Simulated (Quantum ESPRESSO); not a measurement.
# WC (Cmmm) in Quantum ESPRESSO: convergence with k mesh

Aim: find how far k mesh must go before the results for WC settle, at PBE. This setting moves, with any that are tied to it; all else stays.

Program: Quantum ESPRESSO 7.5. These are calculated values, not measurements. Logs are shortened: lines on timing, memory, paths and dates and some standing lists are left out, and cuts for length are marked.

## 1. Starting point

Symmetry: Cmmm, No. 65, orthorhombic system. The conventional cell has a = 3.281 Å, b = 4.236 Å, c = 4.309 Å, α = 90.00°, β = 90.00°, γ = 90.00°. Around W (site symmetry mmm) lie 4 W at 2.68 Å and 8 C at 2.71 to 3.02 Å. Around C (site symmetry mmm) lie 4 C at 2.68 Å and 8 W at 2.71 to 3.02 Å.

The cell was built by a generator and needn't be a form met in nature.

## 2. With k mesh 2 × 2 × 1

The input, pw.in:

```
&CONTROL
  calculation = 'scf'
  prefix = 'pwscf'
  outdir = './tmp'
  pseudo_dir = './pseudo'
  tprnfor = .true.
  tstress = .true.
  disk_io = 'nowf'
/
&SYSTEM
  ibrav = 0
  nat = 2
  ntyp = 2
  ecutwfc = 82
  nbnd = 15
  occupations = 'smearing'
  smearing = 'fd'
  degauss = 0.00999582
/
&ELECTRONS
  conv_thr = 4d-10
  electron_maxstep = 120
  mixing_beta = 0.5
/
ATOMIC_SPECIES
W    183.8400 W.upf
C     12.0110 C.upf
CELL_PARAMETERS angstrom
   1.6403461100   -2.1180379000    0.0000000000
   1.6403461100    2.1180379000    0.0000000000
   0.0000000000    0.0000000000    4.3094211000
ATOMIC_POSITIONS crystal
W      0.5000000000    0.5000000000    0.5000000000
C      0.0000000000    0.0000000000    0.0000000000
K_POINTS automatic
2 2 1 0 0 0
```

Potentials or basis: PseudoDojo 0.4 SR PBE stringent.

The run is started by

```
> OMP_NUM_THREADS=1 pw.x -in pw.in > pw.out
```

Wall time 1.9 s (1 thread of Arm Neoverse V2, shared host); peak memory 0.05 GiB.

What came out:

```
Free energy            : -2224.7644 eV
Pressure               : -57.9 GPa
Band gap on the k mesh : none (metal or under the smearing width)
```

## 3. With k mesh 3 × 3 × 2

Changes to pw.in since step 2:

```diff
@@ -35,2 +35,2 @@
 K_POINTS automatic
-2 2 1 0 0 0
+3 3 2 0 0 0
```

Potentials or basis: PseudoDojo 0.4 SR PBE stringent.

The run is started by

```
> OMP_NUM_THREADS=1 pw.x -in pw.in > pw.out
```

Run time: 4.2 s. Hardware: 1 thread of Arm Neoverse V2, shared host; peak memory 0.05 GiB.

What came out:

* Free energy: -2222.3197 eV
* Pressure: -31.6 GPa
* Band gap on the k mesh: none (metal or under the smearing width)

## 4. With k mesh 4 × 4 × 3

Changes to pw.in since step 3:

```diff
@@ -35,2 +35,2 @@
 K_POINTS automatic
-3 3 2 0 0 0
+4 4 3 0 0 0
```

The run is started by

```
> OMP_NUM_THREADS=1 pw.x -in pw.in > pw.out
```

Run time: 7.2 s. Hardware: 1 thread of Arm Neoverse V2, shared host; peak memory 0.06 GiB.

What came out:

- Free energy: -2222.3476 eV
- Pressure: -29.6 GPa
- Band gap on the k mesh: none (metal or under the smearing width)

## 5. With k mesh 6 × 6 × 4

Changes to pw.in since step 4:

```diff
@@ -35,2 +35,2 @@
 K_POINTS automatic
-4 4 3 0 0 0
+6 6 4 0 0 0
```

The run is started by

```
> OMP_NUM_THREADS=1 pw.x -in pw.in > pw.out
```

It took 18 s on 1 thread of Arm Neoverse V2, shared host; peak memory 0.07 GiB.

What came out:

- Free energy: -2222.5576 eV
- Pressure: -33.0 GPa
- Band gap on the k mesh: none (metal or under the smearing width)

## 6. With k mesh 8 × 8 × 4

Changes to pw.in since step 5:

```diff
@@ -35,2 +35,2 @@
 K_POINTS automatic
-6 6 4 0 0 0
+8 8 4 0 0 0
```

Potentials or basis: PseudoDojo 0.4 SR PBE stringent.

The run is started by

```
> OMP_NUM_THREADS=1 pw.x -in pw.in > pw.out
```

It took 25 s on 1 thread of Arm Neoverse V2, shared host; peak memory 0.09 GiB.

Results (log left out):

| Quantity | Value |
| --- | --- |
| Free energy | -2222.5656 eV |
| Pressure | -31.4 GPa |
| Band gap on the k mesh | none (metal or under the smearing width) |

## 7. With k mesh 9 × 9 × 5

Changes to pw.in since step 6:

```diff
@@ -35,2 +35,2 @@
 K_POINTS automatic
-8 8 4 0 0 0
+9 9 5 0 0 0
```

The run is started by

```
> OMP_NUM_THREADS=1 pw.x -in pw.in > pw.out
```

Run time: 31 s. Hardware: 1 thread of Arm Neoverse V2, shared host; peak memory 0.09 GiB.

It converged, with:

* Free energy: -2222.5821 eV
* Pressure: -32.1 GPa
* Band gap on the k mesh: none (metal or under the smearing width)

## 8. With k mesh 10 × 10 × 6

Changes to pw.in since step 7:

```diff
@@ -35,2 +35,2 @@
 K_POINTS automatic
-9 9 5 0 0 0
+10 10 6 0 0 0
```

The run is started by

```
> OMP_NUM_THREADS=1 pw.x -in pw.in > pw.out
```

Run time: 50 s. Hardware: 1 thread of Arm Neoverse V2, shared host; peak memory 0.12 GiB.

It converged, with:

```
Free energy            : -2222.5536 eV
Pressure               : -31.9 GPa
Band gap on the k mesh : none (metal or under the smearing width)
```

## 9. With k mesh 12 × 12 × 7

Changes to pw.in since step 8:

```diff
@@ -35,2 +35,2 @@
 K_POINTS automatic
-10 10 6 0 0 0
+12 12 7 0 0 0
```

Potentials or basis: PseudoDojo 0.4 SR PBE stringent.

The run is started by

```
> OMP_NUM_THREADS=1 pw.x -in pw.in > pw.out
```

It took 70 s on 1 thread of Arm Neoverse V2, shared host; peak memory 0.15 GiB.

It converged, with:

```
Free energy            : -2222.5620 eV
Pressure               : -31.9 GPa
Band gap on the k mesh : none (metal or under the smearing width)
```

## 10. With k mesh 14 × 14 × 8

Changes to pw.in since step 9:

```diff
@@ -35,2 +35,2 @@
 K_POINTS automatic
-12 12 7 0 0 0
+14 14 8 0 0 0
```

Potentials or basis: PseudoDojo 0.4 SR PBE stringent.

The run is started by

```
> OMP_NUM_THREADS=1 pw.x -in pw.in > pw.out
```

pw.out:

```text
This program is part of the open-source Quantum ESPRESSO suite
     for quantum simulation of materials; please cite
[... 9 lines left out ...]
     --------------------
     sticks:   dense  smooth     PW     G-vecs:    dense   smooth      PW
     Sum         651     651    203                20329    20329    3533

     Using Slab Decomposition

     bravais-lattice index     =            0
     lattice parameter (alat)  =       5.0625  a.u.
     unit-cell volume          =     202.0760 (a.u.)^3
     number of atoms/cell      =            2
     number of atomic types    =            2
     number of electrons       =        18.00
     number of Kohn-Sham states=           15
     kinetic-energy cutoff     =      82.0000  Ry
     charge density cutoff     =     328.0000  Ry
     scf convergence threshold =      4.0E-10
     mixing beta               =       0.5000
     number of iterations used =            8  plain     mixing
     Exchange-correlation= PBE
                           (   1   4   3   4   0   0   0)

     celldm(1)=   5.062498  celldm(2)=   0.000000  celldm(3)=   0.000000
     celldm(4)=   0.000000  celldm(5)=   0.000000  celldm(6)=   0.000000

     crystal axes: (cart. coord. in units of alat)
               a(1) = (   0.612307  -0.790620   0.000000 )
               a(2) = (   0.612307   0.790620   0.000000 )
               a(3) = (   0.000000   0.000000   1.608618 )

     reciprocal axes: (cart. coord. in units 2 pi/alat)
               b(1) = (  0.816583 -0.632415  0.000000 )
               b(2) = (  0.816583  0.632415 -0.000000 )
               b(3) = ( -0.000000  0.000000  0.621652 )

     PseudoPot. # 1 for W  read from file:
     W.upf
     Pseudo is Norm-conserving + core correction, Zval = 14.0
     Generated using ONCVPSP code by D. R. Hamann
     Using radial grid of 1396 points,  8 beta functions with:
                l(1) =   0
                l(2) =   0
                l(3) =   1
                l(4) =   1
                l(5) =   2
                l(6) =   2
                l(7) =   3
                l(8) =   3

     PseudoPot. # 2 for C  read from file:
     C.upf
     Pseudo is Norm-conserving + core correction, Zval =  4.0
     Generated using ONCVPSP code by D. R. Hamann
     Using radial grid of 1248 points,  4 beta functions with:
                l(1) =   0
                l(2) =   0
                l(3) =   1
                l(4) =   1

     atomic species   valence    mass     pseudopotential
     W                14.00   183.84000     W ( 1.00)
     C                 4.00    12.01100     C ( 1.00)

      8 Sym. Ops., with inversion, found

   Cartesian axes

     site n.     atom                  positions (alat units)
         1        W      tau(   1) = (   0.6123073   0.0000000   0.8043090  )
         2        C      tau(   2) = (   0.0000000   0.0000000   0.0000000  )

     number of k points=   285  Fermi-Dirac smearing, width (Ry)=  0.0100

     Number of k-points >= 100: set verbosity='high' to print them.

     Dense  grid:    20329 G-vectors     FFT dimensions: (  30,  30,  48)

     Initial potential from superposition of free atoms

     starting charge      17.9994, renormalised to      18.0000
     Starting wfcs are   14 randomized atomic wfcs +    1 random wfcs

     Self-consistent Calculation

     iteration #  1     ecut=    82.00 Ry     beta= 0.50
     Davidson diagonalization with overlap
     ethr =  1.00E-02,  avg # of iterations =  4.0

     Threshold (ethr) on eigenvalues was too large:
     Diagonalizing with lowered threshold

     Davidson diagonalization with overlap
     ethr =  7.07E-04,  avg # of iterations =  1.1

     total energy              =    -163.31053100 Ry
     estimated scf accuracy    <       0.12881587 Ry

     iteration #  2     ecut=    82.00 Ry     beta= 0.50
     Davidson diagonalization with overlap
     ethr =  7.16E-04,  avg # of iterations =  2.0

     total energy              =    -163.29368765 Ry
     estimated scf accuracy    <       0.44952544 Ry

     iteration #  3     ecut=    82.00 Ry     beta= 0.50
     Davidson diagonalization with overlap
     ethr =  7.16E-04,  avg # of iterations =  1.5

     total energy              =    -163.35391501 Ry
     estimated scf accuracy    <       0.01017148 Ry

     iteration #  4     ecut=    82.00 Ry     beta= 0.50
     Davidson diagonalization with overlap
     ethr =  5.65E-05,  avg # of iterations =  2.1

     total energy              =    -163.35495392 Ry
     estimated scf accuracy    <       0.00026408 Ry

     iteration #  5     ecut=    82.00 Ry     beta= 0.50
     Davidson diagonalization with overlap
     ethr =  1.47E-06,  avg # of iterations =  4.9

     total energy              =    -163.35501387 Ry
     estimated scf accuracy    <       0.00001504 Ry

     iteration #  6     ecut=    82.00 Ry     beta= 0.50
     Davidson diagonalization with overlap
     ethr =  8.36E-08,  avg # of iterations =  2.1

     total energy              =    -163.35501739 Ry
     estimated scf accuracy    <       0.00000090 Ry

     iteration #  7     ecut=    82.00 Ry     beta= 0.50
     Davidson diagonalization with overlap
     ethr =  4.98E-09,  avg # of iterations =  2.4

     total energy              =    -163.35501751 Ry
     estimated scf accuracy    <       0.00000010 Ry

     iteration #  8     ecut=    82.00 Ry     beta= 0.50
     Davidson diagonalization with overlap
     ethr =  5.74E-10,  avg # of iterations =  2.5

     total energy              =    -163.35501754 Ry
     estimated scf accuracy    <       0.00000001 Ry

     iteration #  9     ecut=    82.00 Ry     beta= 0.50
     Davidson diagonalization with overlap
     ethr =  6.55E-11,  avg # of iterations =  2.1

     End of self-consistent calculation

     Number of k-points >= 100: set verbosity='high' to print the bands.

     the Fermi energy is    13.6709 ev

!    total energy              =    -163.35501754 Ry
     estimated scf accuracy    <          1.3E-10 Ry
     smearing contrib. (-TS)   =      -0.00759586 Ry
     internal energy E=F+TS    =    -163.34742168 Ry

     The total energy is F=E-TS. E is the sum of the following terms:
     one-electron contribution =     -39.56232030 Ry
     hartree contribution      =      26.53567520 Ry
     xc contribution           =     -36.77712156 Ry
     ewald contribution        =    -113.54365502 Ry

     convergence has been achieved in   9 iterations

     Forces acting on atoms (cartesian axes, Ry/au):

     atom    1 type  1   force =     0.00000000    0.00000000    0.00000000
     atom    2 type  2   force =     0.00000000    0.00000000    0.00000000

     Total force =     0.000000     Total SCF correction =     0.000000

     Computing stress (Cartesian axis) and pressure

          total   stress  (Ry/bohr**3)                   (kbar)     P=     -317.19
  -0.00237406  -0.00000000   0.00000000         -349.24       -0.00        0.00
   0.00000000  -0.00014098   0.00000000            0.00      -20.74        0.00
   0.00000000   0.00000000  -0.00395350            0.00        0.00     -581.58

=------------------------------------------------------------------------------=
   JOB DONE.
=------------------------------------------------------------------------------=
```

It took 1.9 min on 1 thread of Arm Neoverse V2, shared host; peak memory 0.22 GiB.

What came out:

```
Free energy            : -2222.5582 eV
Pressure               : -31.7 GPa
Band gap on the k mesh : none (metal or under the smearing width)
```

## 11. The series at a glance

```tsv
k mesh	energy less the tightest run, at zero smearing (meV/atom)	pressure (GPa)	SCF cycles	CPU time (s)	peak memory (GiB)
2 × 2 × 1	-1096.82	-57.85	11	1.9	0.05
3 × 3 × 2	132.28	-31.56	11	4.2	0.05
4 × 4 × 3	107.85	-29.62	11	7.2	0.06
6 × 6 × 4	3.78	-33.04	10	18	0.07
8 × 8 × 4	-4.45	-31.41	9	25	0.09
9 × 9 × 5	-13.32	-32.08	9	31	0.09
10 × 10 × 6	2.77	-31.85	9	50	0.12
12 × 12 × 7	-1.96	-31.92	9	70	0.15
14 × 14 × 8	0.00	-31.72	9	110	0.22
```

Not settled before the last step: the energy (to 1 meV/atom), the pressure (to 0.1 GPa). Meshes of other sizes hit other points, so gaps and Fermi surfaces needn't settle smoothly. The tightest run that finished is the yardstick and may itself not be fully converged.

Caveats: the pressure on the cell as given is tens of GPa.
